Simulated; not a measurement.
# LiP3: from a trial structure to a relaxed crystal

These are results of an electronic-structure code, DFT PBE, scalar-relativistic, plane waves, PAW, not measurements. Cutoff 420 eV, Γ-centred k mesh, Gaussian smearing, no spin polarisation in the final step.

LiP3 was placed on the anti-Li3N structure type (P6/mmm, No. 191), with Li in place of N, P in place of Li, at a guessed volume.

```xyz
4
Lattice="4.1808 0.0000 0.0000 -2.0904 3.6206 0.0000 0.0000 0.0000 4.4124" Properties=species:S:1:pos:R:3 pbc="T T T"
Li    0.0000    0.0000    0.0000
P     0.0000    0.0000    2.2062
P     0.0000    2.4138    0.0000
P     2.0904    1.2069    0.0000
```

Cell and atoms relax at zero pressure; the relaxation can't lower the symmetry of the start.

The zero of energy is the elements' standard structures at the same level; no fitted shifts are applied.

Problem. Describe the relaxed structure.

Solution. It keeps P6/mmm (No. 191). The result has the Li3N structure. Conventional cell: a = 4.263 Å, c = 4.430 Å. Li is coordinated by 2 P at 2.21 Å and 6 P at 2.46 Å; P on Wyckoff site b (1 atom of the primitive cell) is coordinated by 2 Li at 2.21 Å; P on Wyckoff site c (2 atoms of the primitive cell) is coordinated by 3 Li at 2.46 Å and 3 P at 2.46 Å.

```
Li P
1.0
     4.26251    0.00000    0.00000
    -2.13126    3.69145    0.00000
     0.00000    0.00000    4.42980
Li P
1 3
Direct
  0.00000 0.00000 0.00000
  0.00000 0.00000 0.50000
  0.33333 0.66667 0.00000
  0.66667 0.33333 0.00000
```

Problem. What are its volume, energy, density and gap?

Solution. The volume per atom is 17.43 Å³, the density is 2.38 g/cm³ and the energy over the elements is 0.75 eV/atom. The gap on the 12×12×10 mesh is 0 eV (a metal).

The final run used a 12×12×10 mesh on its 4-atom cell and 0.10 eV smearing. The k mesh leaves about 4 meV/atom of noise in metals. A structure relaxed within its symmetry needn't be a true minimum. The steps took roughly 40 core-seconds in all.